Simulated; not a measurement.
# Na started on a Ga site in zincblende GaAs, 64 atoms, charge +1

These are results of DFT, PBEsol, PAW, plane waves, not measurements.

Command:

```sh
dft run in.yaml --threads 8 --pin off --max-ram 118750MiB --runs-dir r --events-out ev --progress --plain --backend cuda --devices 0, --max-vram 170GiB
```

The input less its lattice and atoms (starting moments on atoms near the defect: 1 μB in all):

```yaml
crystal:
  symmetry: { detect: false }
kpoints:
  mp_grid: { grid: [1, 1, 1], shift: [0.25, 0.25, 0.25] }
hamiltonian:
  xc: pbesol
total_charge: 1
magnetization:
  spin_polarized: true
scf:
  occupations: { method: fermi_dirac, width: 0.01 }
relax:
  f_tol: 0.03
  max_steps: 80
  escape_saddle: false
  adjacent_minimum: "off"
output:
  forces: true
  eigenvalues: true
  populations: true
  charged_corrections: { epsilon: 12.9 }
```

Start:

```
Ga Na As
1.0
    11.32000    0.00000    0.00000
     0.00000   11.32000    0.00000
     0.00000    0.00000   11.32000
Ga Na As
31 1 32
Direct
  0.99845 0.00071 0.99899
  0.00252 0.99985 0.50076
  0.00116 0.50065 0.00110
  0.99917 0.49869 0.50281
  0.50356 0.99922 0.99814
  0.49951 0.99876 0.50056
  0.49882 0.50245 0.99791
  0.24803 0.25310 0.99791
  0.24710 0.25239 0.49874
  0.25023 0.74889 0.00120
  0.25074 0.75388 0.50161
  0.74986 0.25269 0.00184
  0.74916 0.24993 0.50383
  0.74991 0.75127 0.99942
  0.75327 0.75255 0.49972
  0.24879 0.99815 0.25110
  0.24998 0.00153 0.75170
  0.25132 0.50062 0.24970
  0.24888 0.50008 0.74846
  0.75075 0.00226 0.24963
  0.74779 0.99728 0.74926
  0.75179 0.49886 0.25212
  0.75192 0.49986 0.74970
  0.00046 0.24811 0.24989
  0.99845 0.24938 0.74802
  0.00198 0.75012 0.25010
  0.00024 0.75074 0.74992
  0.49916 0.24819 0.24927
  0.50009 0.25077 0.74976
  0.50053 0.75025 0.25179
  0.50094 0.74946 0.74992
  0.50416 0.50077 0.50083
  0.12520 0.12794 0.12788
  0.12784 0.12441 0.62915
  0.12701 0.62631 0.12662
  0.12177 0.62347 0.62573
  0.62534 0.12222 0.12549
  0.62741 0.12367 0.62402
  0.62366 0.62511 0.12380
  0.62644 0.62260 0.62425
  0.37564 0.37519 0.12371
  0.37147 0.37574 0.62395
  0.37574 0.87608 0.12568
  0.37592 0.87015 0.62436
  0.87584 0.37763 0.12562
  0.88011 0.37564 0.62451
  0.87467 0.87266 0.12558
  0.87494 0.87669 0.62874
  0.37696 0.12600 0.37432
  0.37383 0.12389 0.87328
  0.37552 0.62189 0.37537
  0.37332 0.62408 0.87575
  0.87404 0.12299 0.37505
  0.87300 0.12476 0.87760
  0.87292 0.62646 0.37513
  0.87678 0.62557 0.87572
  0.12555 0.37499 0.37892
  0.12561 0.37404 0.87192
  0.12622 0.87355 0.37452
  0.12780 0.88088 0.87483
  0.62600 0.37674 0.37418
  0.62443 0.37513 0.87553
  0.62596 0.87187 0.37751
  0.62184 0.87541 0.87808
```

Steps:

```
 step  energy less the first (eV)  largest force component (eV/Å)
start                       0.000                           1.392
    1                      -1.005                           0.371
    2                      -1.143                           0.210
    3                      -1.175                           0.074
    4                      -1.183                           0.044
    5                      -1.186                           0.019
    6                      -1.188                           0.017
    7                      -1.189                           0.021
    8                      -1.189                           0.017
```

A structure on the way, about -1.14 eV from the start:

```xyz
64
Lattice="11.3200 0.0000 0.0000 0.0000 11.3200 0.0000 0.0000 0.0000 11.3200" Properties=species:S:1:pos:R:3 pbc="T T T"
Ga    0.0139    0.0189    0.0155
Ga   11.3158   11.3072    5.7040
Ga   11.3168    5.7136   11.3160
Ga    0.0003    5.6702    5.6674
Ga    5.7032   11.3128   11.3114
Ga    5.6694    0.0014    5.6654
Ga    5.6662    5.6647    0.0040
Ga    2.8533    2.8549    0.0267
Ga    2.8138    2.8065    5.6802
Ga    2.8469    8.5092    0.0012
Ga    2.8089    8.5366    5.6881
Ga    8.5004    2.8560    0.0001
Ga    8.5500    2.8074    5.6855
Ga    8.4985    8.5024   11.3096
Ga    8.4472    8.4542    5.7495
Ga    2.8509    0.0225    2.8484
Ga    2.8528   11.3187    8.4917
Ga    2.8096    5.6834    2.8162
Ga    2.8058    5.7040    8.5500
Ga    8.5011   11.3146    2.8496
Ga    8.5026   11.3123    8.5022
Ga    8.5457    5.7039    2.8010
Ga    8.4599    5.7478    8.4609
Ga    0.0221    2.8510    2.8527
Ga    0.0011    2.8536    8.4996
Ga    0.0001    8.4983    2.8505
Ga   11.3080    8.5051    8.5008
Ga    5.6854    2.8056    2.8025
Ga    5.7006    2.8037    8.5430
Ga    5.6892    8.5325    2.8135
Ga    5.7380    8.4566    8.4573
Na    5.5460    5.4923    5.5365
As    1.4211    1.4248    1.4266
As    1.3899    1.3933    7.1031
As    1.4002    7.1010    1.3999
As    1.4036    7.0844    7.0901
As    7.1075    1.3888    1.3921
As    7.0898    1.4075    7.0798
As    7.0815    7.0843    1.4066
As    7.0164    7.0150    7.0280
As    4.2577    4.2594    1.4359
As    4.0732    4.0779    7.2869
As    4.2402    9.9391    1.4026
As    4.2672    9.8961    7.0914
As    9.9478    4.2377    1.3983
As    9.9028    4.2693    7.0983
As    9.9093    9.9030    1.4106
As    9.8961    9.8990    7.0722
As    4.2616    1.4258    4.2546
As    4.2318    1.3941    9.9454
As    4.1039    7.2402    4.1120
As    4.2676    7.0986    9.9132
As    9.9481    1.3864    4.2348
As    9.9065    1.4144    9.9077
As    9.8980    7.0982    4.2741
As    9.9012    7.0759    9.9052
As    1.4282    4.2523    4.2669
As    1.3947    4.2353    9.9509
As    1.4002    9.9399    4.2379
As    1.4104    9.9122    9.9045
As    7.2763    4.0769    4.0752
As    7.0960    4.2698    9.9032
As    7.0948    9.8959    4.2676
As    7.0703    9.9000    9.8979
```

End:

```
Ga Na As
1.0
    11.32000    0.00000    0.00000
     0.00000   11.32000    0.00000
     0.00000    0.00000   11.32000
Ga Na As
31 1 32
Direct
  0.00096 0.00195 0.00072
  0.99807 0.99629 0.50166
  0.99870 0.50345 0.99867
  0.00145 0.50116 0.50093
  0.50213 0.99657 0.99848
  0.50087 0.00135 0.50079
  0.50105 0.50119 0.00163
  0.25267 0.25270 0.00317
  0.24504 0.24680 0.50202
  0.25085 0.75198 0.00114
  0.25115 0.75511 0.50106
  0.75072 0.25184 0.00032
  0.75714 0.24965 0.50289
  0.75121 0.75200 0.99876
  0.74464 0.74586 0.50699
  0.25181 0.00380 0.25166
  0.25109 0.00070 0.75112
  0.25058 0.50663 0.25019
  0.24791 0.50883 0.75646
  0.75128 0.00092 0.25090
  0.75040 0.00043 0.75031
  0.75645 0.50806 0.24773
  0.74548 0.50912 0.74508
  0.00301 0.25252 0.25236
  0.00027 0.25174 0.75063
  0.00126 0.75202 0.25067
  0.99890 0.75191 0.75080
  0.50324 0.24798 0.24604
  0.50430 0.24911 0.75730
  0.50191 0.75499 0.25075
  0.50743 0.74616 0.74450
  0.47940 0.45961 0.48473
  0.12575 0.12638 0.12577
  0.12062 0.12066 0.62678
  0.12316 0.62625 0.12315
  0.12523 0.62825 0.62513
  0.62662 0.12135 0.12124
  0.62583 0.12689 0.62530
  0.62567 0.62819 0.12508
  0.61368 0.61445 0.61356
  0.37642 0.37774 0.12763
  0.35122 0.35428 0.65266
  0.37430 0.87752 0.12565
  0.37738 0.87617 0.62716
  0.87806 0.37435 0.12449
  0.87603 0.37869 0.62766
  0.87572 0.87576 0.12496
  0.87275 0.87373 0.62511
  0.37700 0.12770 0.37675
  0.37435 0.12303 0.87937
  0.37024 0.63622 0.36980
  0.37860 0.62894 0.87714
  0.87910 0.12319 0.37443
  0.87508 0.12574 0.87518
  0.87708 0.62875 0.37817
  0.87424 0.62540 0.87412
  0.12741 0.37787 0.37610
  0.12445 0.37419 0.87815
  0.12555 0.87766 0.37422
  0.12500 0.87555 0.87562
  0.64909 0.35864 0.35515
  0.62788 0.37900 0.87614
  0.62734 0.87626 0.37733
  0.62525 0.87391 0.87303
```

The calculation finished and met its thresholds.

Time: 15 s of wall time on one NVIDIA GB200 with 8 processor threads, on a host shared with other runs; peak host memory 2.2 GiB.

Problem. How much energy did the relaxation gain, and which atom moved most?

Solution. 1.19 eV in 8 steps, from a start with small random displacements; atom 32 (Na) moved 0.57 Å, the median atom 0.06 Å (drift of the whole cell removed).

The moment started at 1 μB and ended at 1.0 μB; no other spin state is shown. The one k point has no symmetry partners, which can distort the end along one axis.
